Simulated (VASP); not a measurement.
# HfO2 (Fm-3m) in VASP: notebook, part 2 of 2

VASP 6.6.1. The steps go on from the part before.

### Step 3. Relaxation of cell and atoms, PBE

This run uses another cell than the first one, of 11.15 Å³/atom, 1.010 times its volume.

INCAR reads:

```
PREC = Accurate
ENCUT = 600
EDIFF = 1E-7
ISMEAR = 0
SIGMA = 0.02
LREAL = False
LASPH = True
NELM = 100
ALGO = Normal
ISIF = 3
LWAVE = False
LCHARG = False
GGA = PE
IBRION = 2
NSW = 100
EDIFFG = -0.005
```

KPOINTS reads:

```
Automatic mesh
0
Gamma
  8 8 8
```

POSCAR reads:

```
HfO2
1.0
    0.0000000000      2.5575019374      2.5575019374
    2.5575019374      0.0000000000      2.5575019374
    2.5575019374      2.5575019374      0.0000000000
Hf O
1 2
Direct
    0.0000000000      0.0000000000      0.0000000000
    0.2500000000      0.2500000000      0.2500000000
    0.7500000000      0.7500000000      0.7500000000
```

Potentials or basis: VASP PAW PBE potentials, release 64 (Hf_pv, O).

Command:

```console
$ cat potpaw_PBE.64/Hf_pv/POTCAR potpaw_PBE.64/O/POTCAR > POTCAR
$ mpirun -np 1 vasp_std > vasp.out
```

OUTCAR:

```text
PREC = Accurate
   ENCUT = 600
   EDIFF = 1E-7
   ISMEAR = 0
   LREAL = False
   LASPH = True
   NELM = 100
   ISIF = 3
   GGA = PE
   IBRION = 2
   NSW = 100
   EDIFFG = -0.005

 ion  position               nearest neighbor table
   1  0.000  0.000  0.000-   2 2.21   3 2.21   3 2.21   3 2.21   3 2.21   2 2.21   2 2.21   2 2.21

   2  0.250  0.250  0.250-   1 2.21   1 2.21   1 2.21   1 2.21
   3  0.750  0.750  0.750-   1 2.21   1 2.21   1 2.21   1 2.21

  LATTYP: Found a face centered cubic cell.
 ALAT       =     5.1150038748

  Lattice vectors:

 A1 = (   0.0000000000,   2.5575019374,   2.5575019374)
 A2 = (   2.5575019374,   0.0000000000,   2.5575019374)
 A3 = (   2.5575019374,   2.5575019374,   0.0000000000)

Analysis of symmetry for initial positions (statically):
=====================================================================
 Subroutine PRICEL returns:
 Original cell was already a primitive cell.

 Routine SETGRP: Setting up the symmetry group for a
 face centered cubic supercell.

 Subroutine GETGRP returns: Found 48 space group operations
 (whereof 48 operations were pure point group operations)
 out of a pool of 48 trial point group operations.

The static configuration has the point symmetry O_h .

Analysis of symmetry for dynamics (positions and initial velocities):
=====================================================================
 Subroutine PRICEL returns:
 Original cell was already a primitive cell.

 Routine SETGRP: Setting up the symmetry group for a
 face centered cubic supercell.

 Subroutine GETGRP returns: Found 48 space group operations
 (whereof 48 operations were pure point group operations)
 out of a pool of 48 trial point group operations.

The dynamic configuration has the point symmetry O_h .

 Subroutine INISYM returns: Found 48 space group operations
 (whereof 48 operations are pure point group operations),
[... 141 lines left out ...]

 Free energy of the ion-electron system (eV)
  ---------------------------------------------------
  ext. energy  EPLUGINS =         0.00000000
  ---------------------------------------------------
  free energy    TOTEN  =       -30.23879637 eV

  energy without entropy =      -30.23879637  energy(sigma->0) =      -30.23879637

------------------------ aborting loop because EDIFF is reached ----------------------------------------

  FORCE on cell =-STRESS in cart. coord.  units (eV):
  Direction    XX          YY          ZZ          XY          YZ          ZX
  --------------------------------------------------------------------------------------
  -------------------------------------------------------------------------------------
  Total       -1.3019735     -1.3019735     -1.3019735     -0.0000000      0.0000000      0.0000000
  in kB      -62.3497626    -62.3497626    -62.3497626     -0.0000000      0.0000000      0.0000000
  external PRESSURE =     -62.3497626 kB  Pullay stress =       0.0000000 kB
[... 61 lines left out ...]
--------------------------------------- Ionic step        3  -------------------------------------------

 number of electron      21.9999997 magnetization

 Free energy of the ion-electron system (eV)
  ---------------------------------------------------
  ext. energy  EPLUGINS =         0.00000000
  ---------------------------------------------------
  free energy    TOTEN  =       -30.25604118 eV

  energy without entropy =      -30.25604118  energy(sigma->0) =      -30.25604118

 E-fermi :   4.4092     XC(G=0): -11.8352

 val. band max:        4.2722585717   @ k =   0.5000   0.5000   0.0000
 cond. band min:       8.0739814034   @ k =   0.5000   0.5000   0.0000
 fundamental gap:      3.8017228317
 Fermi energy:         4.4092168146

 k-point     1 :       0.0000    0.0000    0.0000
  band No.  band energies     occupation
      1     -25.4161      2.00000
      2     -25.4161      2.00000
      3     -25.4161      2.00000
      4     -14.4554      2.00000
      5     -11.4261      2.00000
      6      -1.0663      2.00000
      7      -1.0663      2.00000
      8      -1.0663      2.00000
      9       3.6652      2.00000
     10       3.6652      2.00000
     11       3.6652      2.00000
     12       8.1535      0.00000
     13       8.1535      0.00000
     14      10.1065      0.00000
[... 401 lines left out ...]
      2     -25.5894      2.00000
      3     -25.4933      2.00000
      4     -12.8663      2.00000
      5     -12.3161      2.00000
      6      -0.5510      2.00000
      7      -0.2024      2.00000
      8       0.7592      2.00000
      9       2.0535      2.00000
     10       2.9207      2.00000
     11       3.0235      2.00000
     12       8.8758      0.00000
     13       9.2780      0.00000
     14      11.2670      0.00000
     15      12.3609      0.00000

 [... further k-points ...]

------------------------ aborting loop because EDIFF is reached ----------------------------------------

  FORCE on cell =-STRESS in cart. coord.  units (eV):
  Direction    XX          YY          ZZ          XY          YZ          ZX
  --------------------------------------------------------------------------------------
  -------------------------------------------------------------------------------------
  Total       -0.0120250     -0.0120250     -0.0120250      0.0000000      0.0000000     -0.0000000
  in kB       -0.5910140     -0.5910140     -0.5910140      0.0000000      0.0000000     -0.0000000
  external PRESSURE =      -0.5910140 kB  Pullay stress =       0.0000000 kB
[... 18 lines left out ...]
  FREE ENERGIE OF THE ION-ELECTRON SYSTEM (eV)
  ---------------------------------------------------
  free  energy   TOTEN  =       -30.2560411845 eV

  energy  without entropy=      -30.2560411845  energy(sigma->0) =      -30.25604118

 reached required accuracy - stopping structural energy minimisation
```

OSZICAR:

```text
N       E                     dE             d eps       ncg     rms          rms(c)
DAV:   1     0.111708223566E+03    0.11171E+03   -0.13967E+04   870   0.162E+03
[... 34 lines left out ...]
DAV:   8    -0.302560741796E+02    0.56331E-04   -0.11918E-04  1024   0.852E-02    0.417E-01
DAV:   9    -0.302560603701E+02    0.13810E-04   -0.15233E-05  1059   0.277E-02    0.330E-01
DAV:  10    -0.302560507235E+02    0.96466E-05   -0.12010E-05   975   0.253E-02    0.255E-01
DAV:  11    -0.302560409028E+02    0.98207E-05   -0.77404E-05   940   0.624E-02    0.424E-02
DAV:  12    -0.302560413470E+02   -0.44424E-06   -0.33759E-06  1229   0.141E-02    0.249E-03
DAV:  13    -0.302560411423E+02    0.20466E-06   -0.19147E-07   505   0.350E-03    0.700E-03
DAV:  14    -0.302560411845E+02   -0.42152E-07   -0.30131E-08   477   0.149E-03
   3 F= -.30256041E+02 E0= -.30256041E+02  d E =-.172448E-01
```

It took 33 s on 1 thread of AMD EPYC 9R45 (Zen 5), shared host; peak memory 0.15 GiB.

Results:

```
Free energy                            : -30.2560 eV
Relaxed volume                         : 10.87 Å³/atom
Relaxed cell                           : a = 3.586 Å, b = 3.586 Å, c = 3.586 Å, α = 60.00°, β = 60.00°, γ = 60.00°
Space group after relaxing (to 0.05 Å) : Fm-3m (No. 225)
Energy gained by relaxing              : 5.7 meV/atom
Ionic steps                            : 3
Pressure after relaxing                : -0.1 GPa
Band gap on the k mesh                 : 3.80 eV, direct
```

The path:
```csv
step,energy change (eV),largest force (eV/Å),pressure (GPa),volume (Å³)
1,0.0000,0.0000,-6.23,33.46
2,0.0194,0.0000,10.19,31.40
3,-0.0172,0.0000,-0.06,32.60
```

Final structure:
```
Hf O
1.0
     0.00000    2.53546    2.53546
     2.53546    0.00000    2.53546
     2.53546    2.53546    0.00000
Hf O
1 2
Direct
  0.00000 0.00000 0.00000
  0.25000 0.25000 0.25000
  0.75000 0.75000 0.75000
```

Caveat: spin-orbit coupling is left out, which moves the levels of the heavy elements. As with any semilocal functional, this PBE gap is likely too small.

### Step 4. Single point, PBE ((1 1 1) slab cut from the bulk)

INCAR reads:

```
  PREC = Accurate
  ENCUT = 520
  EDIFF = 1E-6
  ISMEAR = 0
  SIGMA = 0.05
  LREAL = F
  LASPH = T
  NELM = 100
  ALGO = Fast
  ISIF = 2
  LWAVE = F
  LCHARG = F
  LDIPOL = T
  IDIPOL = 3
  DIPOL = 0.5 0.5 0.500
  GGA = PE
  NBANDS = 56
```

KPOINTS reads:

```
Automatic mesh
0
Gamma
  9 9 1
```

POSCAR reads:

```
HfO2
1.0
    3.6045556798      0.0000000000      0.0000000000
   -1.8022778399      3.1216367881      0.0000000000
    0.0000000000      0.0000000000     25.3008758592
O Hf
8 4
Direct
    0.0000000000      0.0000000000      0.2964324256
    0.3333333333      0.6666666667      0.3545945897
    0.6666666667      0.3333333333      0.4127567538
    0.0000000000      0.0000000000      0.4709189179
    0.3333333333      0.6666666667      0.5290810821
    0.6666666667      0.3333333333      0.5872432462
    0.0000000000      0.0000000000      0.6454054103
    0.3333333333      0.6666666667      0.7035675744
    0.6666666667      0.3333333333      0.3255135076
    0.3333333333      0.6666666667      0.4418378359
    0.0000000000      0.0000000000      0.5581621641
    0.6666666667      0.3333333333      0.6744864924
```

Potentials or basis: VASP PAW PBE potentials, release 64 (O, Hf_pv).

Command:

```console
$ cat potpaw_PBE.64/O/POTCAR potpaw_PBE.64/Hf_pv/POTCAR > POTCAR
$ mpirun -np 1 vasp_std > vasp.out
```

Run time: 4.2 min. Hardware: 1 thread of AMD EPYC 9R45 (Zen 5), shared host; peak memory 0.43 GiB.

It converged, with:

```yaml
Free_energy: -119.6015 eV
Largest_force: 1.064 eV/Å
Band_gap_on_the_k_mesh: 4.06 eV, direct
```

Forces on the atoms (eV/Å):
```
O    0.000  0.000 -0.494
O    0.000  0.000  0.323
O    0.000  0.000 -0.402
O    0.000  0.000 -0.019
O    0.000  0.000  0.019
O    0.000  0.000  0.402
O    0.000  0.000 -0.323
O    0.000  0.000  0.494
Hf   0.000  0.000  1.064
Hf   0.000  0.000 -0.296
Hf   0.000  0.000  0.296
Hf   0.000  0.000 -1.064
```

Levels at points of the mesh, in eV from the valence-band top:
| k point | band 40 | band 41 | band 42 | band 43 | band 44 | band 45 | band 46 | band 47 | band 48 | band 49 |
| --- | --- | --- | --- | --- | --- | --- | --- | --- | --- | --- |
| (0.00, 0.00, 0.00) | -0.83 | -0.53 | -0.53 | -0.38 | -0.38 | 4.08 | 4.08 | 4.39 | 4.39 | 4.62 |

Caveat: spin-orbit coupling is left out, which moves the levels of the heavy elements.

### Step 5. The runs side by side

| task | potentials or basis | cell | k mesh | cutoff (eV) | smearing | dipole correction | gap on the mesh (eV) | pressure (GPa) |
| --- | --- | --- | --- | --- | --- | --- | --- | --- |
| single point | VASP PAW PBE potentials, release 64 (Hf_pv, O) | Fm-3m, 11.04 Å³/atom | 8 × 8 × 8 | 520 | gaussian 0.02 eV | no | 3.76 | -3.6 |
| relaxation of cell and atoms | VASP PAW PBE potentials, release 64 (Hf_pv, O) | relaxed | 8 × 8 × 8 | 600 | gaussian 0.02 eV | no | 3.80 | -0.1 |
| single point | VASP PAW PBE potentials, release 64 (O, Hf_pv) | (1 1 1) slab cut from the bulk | 9 × 9 × 1 | 520 | gaussian 0.05 eV | yes | 4.06 | - |

Alike in all rows: level PBE; no spin polarisation.

Caveats: spin-orbit coupling is left out, which moves the levels of the heavy elements.

Total energies depend on the potentials used, so only differences within one code and one set of settings carry meaning.
